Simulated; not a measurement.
Method: DFT PBE, scalar-relativistic, plane waves, PAW. All cells share a 420 eV cutoff and Γ-centred k meshes spaced at most about 0.3 Å⁻¹ (about 0.25 or finer for metals, 2π included). No spin polarisation.

These are static total energies at zero pressure.

Two forms of Rb4As were relaxed alike.

A.

```yaml
crystal:
  lattice:
    - [6.96539, 0.00000, 0.00000]
    - [0.00000, 6.96539, 0.00000]
    - [0.00000, 0.00000, 6.96539]
  atoms:
    - { symbol: Rb, position: [0.50000, 0.00000, 0.00000] }
    - { symbol: Rb, position: [0.00000, 0.50000, 0.00000] }
    - { symbol: Rb, position: [0.00000, 0.00000, 0.50000] }
    - { symbol: Rb, position: [0.50000, 0.50000, 0.50000] }
    - { symbol: As, position: [0.00000, 0.00000, 0.00000] }
```

B.

```yaml
crystal:
  lattice:
    - [7.29795, 0.00000, 0.00000]
    - [0.00000, 7.29795, 0.00000]
    - [0.00000, 0.00000, 7.29795]
  atoms:
    - { symbol: Rb, position: [0.50000, 0.50000, 0.50000] }
    - { symbol: Rb, position: [0.00000, 0.50000, 0.50000] }
    - { symbol: Rb, position: [0.50000, 0.00000, 0.50000] }
    - { symbol: Rb, position: [0.50000, 0.50000, 0.00000] }
    - { symbol: As, position: [0.00000, 0.00000, 0.00000] }
```

Problem. Which arrangement of the elements on these sites is preferred, and by what margin?

Solution. A is lower, by 0.75 eV/atom. The two share one framework of sites and differ in which element sits where. A has space group Pm-3m (No. 221), 67.6 Å³/atom and no gap on its mesh; B has space group Pm-3m (No. 221), 77.7 Å³/atom and no gap. Counting Rb atoms around As (those within 1.25 times the shortest such distance or 1.15 times the sum of covalent radii; a plus sign parts nearer from farther groups; the shortest distance is added where it is long for a bond), A has As 6 and B has As 12+8 from 5.2 Å. The denser one is the lower, and pressure would at first widen the difference. In A, around Rb on a site of symmetry 4/mmm lie 2 As at 3.48 Å and 12 Rb at 4.93 Å; Rb on a site of symmetry m-3m is surrounded by 12 Rb at 4.93 Å; around As lie 6 Rb at 3.48 Å. In B, around Rb on a site of symmetry m-3m lie 6 Rb at 3.65 Å; Rb on a site of symmetry 4/mmm has 2 Rb at 3.65 Å, 4 As at 5.16 Å and 8 Rb at 5.16 Å; As has 12 Rb at 5.16 Å (long contacts). Both come from invented guesses.
